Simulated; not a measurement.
Level of theory: DFT PBE, scalar-relativistic, plane waves, PAW. All cells share a 420 eV cutoff and Γ-centred k meshes spaced at most about 0.3 Å⁻¹ (2π included). Spin is collinear in cells that carry moments; the others ran without spin or lost their moments.

Temperature and zero-point effects are left out.

Two forms of WF₃ were relaxed alike.

1. (no moments)

```yaml
crystal:
  lattice:
    - [2.30558, -3.99330, 0.00000]
    - [2.30558, 3.99330, 0.00000]
    - [-1.54618, 0.00000, 6.09369]
  atoms:
    - { symbol: W, position: [0.16665, 0.83335, 0.00000] }
    - { symbol: W, position: [0.83335, 0.16665, 0.00000] }
    - { symbol: F, position: [0.75294, 0.75294, 0.77326] }
    - { symbol: F, position: [0.24706, 0.24706, 0.22674] }
    - { symbol: F, position: [0.57612, 0.90519, 0.22690] }
    - { symbol: F, position: [0.09481, 0.42388, 0.77309] }
    - { symbol: F, position: [0.42388, 0.09481, 0.77309] }
    - { symbol: F, position: [0.90519, 0.57612, 0.22690] }
```

2. (parallel moments up to 1.5 μB)

```yaml
crystal:
  lattice:
    - [4.15223, 0.00000, 0.00000]
    - [0.00000, 4.15223, 0.00000]
    - [0.00000, 0.00000, 4.15223]
  atoms:
    - { symbol: W, position: [0.00000, 0.00000, 0.00000] }
    - { symbol: F, position: [0.00000, 0.50000, 0.00000] }
    - { symbol: F, position: [0.00000, 0.00000, 0.50000] }
    - { symbol: F, position: [0.50000, 0.00000, 0.00000] }
```

Problem. Which is lower in energy, and by how much?

Solution. Cell 1 is lower, by 288 meV/atom. Cell 1 has space group C2/m (No. 12), 14.0 Å³/atom and a gap of 0.52 eV on its mesh; cell 2 has the ReO3 type, space group Pm-3m (No. 221), 17.9 Å³/atom and a gap of 0.24 eV. Counting F atoms around W (those within 1.25 times the shortest such distance or 1.15 times the sum of covalent radii, 1.27 where that leaves under three), cell 1 and cell 2 both have W 6. Their magnetic states differ too. Both come from invented guesses.

Weakly bound directions are ill-defined at this level, which has no dispersion term (C2/m), and this can change margins and order among such cells. Spin–orbit coupling, which can matter for W, is left out. Kohn–Sham gaps at this level usually fall short of measured ones. The magnetic state reached may not be the lowest. Cells relaxed within their symmetry can be saddle points. Some structure types and database cells were kept out of the candidates from the start, so a known form may be missing.
